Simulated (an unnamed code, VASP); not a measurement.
One calculation of MgO, two programs

INCAR

```
PREC = Accurate
ENCUT = 520
EDIFF = 1E-6
ISMEAR = 0
SIGMA = 0.05
LREAL = F
LASPH = T
NELM = 100
ALGO = Fast
ISIF = 2
LWAVE = F
LCHARG = F
LDIPOL = T
IDIPOL = 3
DIPOL = 0.5 0.5 0.209
GGA = PE
IVDW = 12
NBANDS = 11
```

Contents of KPOINTS:

```
Automatic mesh
0
Gamma
  9 9 1
```

Contents of POSCAR:

```
MgO
1.0
    3.2945171172      0.0000000000      0.0000000000
   -1.6472585586      2.8531355167      0.0000000000
    0.0000000000      0.0000000000     19.1500000000
Mg O
1 1
Direct
    0.3333333333      0.6666666667      0.2088772846
    0.6666666667      0.3333333333      0.2088772846
```

Input for the unnamed code:

```yaml
crystal:
  lattice:
    - [3.2945171172, 0.0, 0.0]
    - [-1.6472585586, 2.8531355167, 0.0]
    - [0.0, 0.0, 19.15]
  atoms:
    - { symbol: Mg, position: [0.3333333333, 0.6666666667, 0.2088772846] }
    - { symbol: O, position: [0.6666666667, 0.3333333333, 0.2088772846] }
basis:
  ecutwfc: 420
kpoints:
  mp_grid: { grid: [9, 9, 1] }
hamiltonian:
  xc: pbe
  pseudopotentials: { kind: paw, paw: { folder: soft_1 } }
  dispersion: d3bj
scf:
  occupations: { method: gaussian, width: 0.05 }
output:
  forces: true
  eigenvalues: true
efield:
  axis: 3
  dipole_correction: true
  ramp_width: 0.04
```

Alike in both runs: task single point; functional PBE; dispersion D3(BJ); k mesh 9 × 9 × 1; occupations gaussian, width 0.05 eV; no spin polarisation.

|  | VASP | unnamed code |
| --- | --- | --- |
| version | VASP 6.6.1 | unnamed code |
| potentials or method | VASP PAW PBE potentials, release 64 (Mg, O) | scalar-relativistic, plane waves, PAW |
| plane-wave cutoff (eV) | 520 | 420 |
| valence electrons in the cell | 8 | 16 |

|  | VASP | unnamed code | unnamed code less VASP |
| --- | --- | --- | --- |
| gap on the k mesh at the Fermi level (eV) | 3.38 | 3.40 | +0.012 |
| least direct gap on the mesh (eV) | 3.71 | 3.72 | +0.004 |

With one functional, cell and mesh, what is left measures potentials, basis and numerics. The two sets of potentials don't hold the same shells in valence.
